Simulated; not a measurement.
A relaxed cell of BeCd₂S₂ is given with its symmetry left out. The cell was found from a structure generator's guess, not taken from experiment.

All numbers below come from an electronic-structure code, DFT PBE, scalar-relativistic, plane waves, PAW. Cutoff 420 eV, Γ-centred mesh, Gaussian smearing, no spin polarisation.

```
Be Cd S
1.0
     3.70308    0.00000    0.00000
     0.00000    3.70308    0.00000
     0.00000    0.00000    7.02675
Be Cd S
1 2 2
Direct
  0.00000 0.00000 0.50000
  0.50000 0.50000 0.00000
  0.50000 0.50000 0.50000
  0.00000 0.00000 0.78121
  0.00000 0.00000 0.21879
```

Energies over the elements count from the elements' standard structures at the same level, with no fitted energy shifts.

Problem. What space group does it have?

Solution. P4/mmm (No. 123). Conventional cell: a = 3.703 Å, c = 7.027 Å. Be has 2 S at 1.98 Å and 4 Cd at 2.62 Å; Cd on its first site has 8 S at 3.04 Å and 6 Cd at 3.51–3.70 Å; around Cd on its second site lie 4 Be at 2.62 Å, 8 S at 3.28 Å and 6 Cd at 3.51–3.70 Å; S is surrounded by 1 Be at 1.98 Å and 4 Cd at 3.04 Å.

Problem. What is its formation energy per atom?

Solution. −0.07 eV/atom.

Problem. Is it a metal?

Solution. Yes, bands cross the Fermi level on the 10×10×6 mesh.

The last run used a 10×10×6 mesh (in the run's order of axes) for its 5-atom cell and Gaussian smearing of 0.10 eV. The reference form of S is held partly by dispersion forces, which this level lacks. A structure relaxed within its symmetry needn't be a true minimum. Another cell of BeCd2S2 relaxed alike, in P6_3/mmc, lies 116 meV/atom lower, so this cell isn't the stable form at this level.

Wall times, where recorded: PBE single point (5 atoms), 3.4 s; PBE cell relaxation (4 runs, 5 to 10 atoms), 20 to 74 s each. They ran on one thread of Intel Xeon Platinum 8259CL (Skylake/Cascade Lake). Launch command: `dft run input.yaml --threads 1 --pin off --max-ram 2560MiB --backend cpu --events-out ev --progress --plain --runs-dir out`. The times give a sense of scale, and aren't a controlled comparison. The hosts were shared with other jobs. The program was a development build.
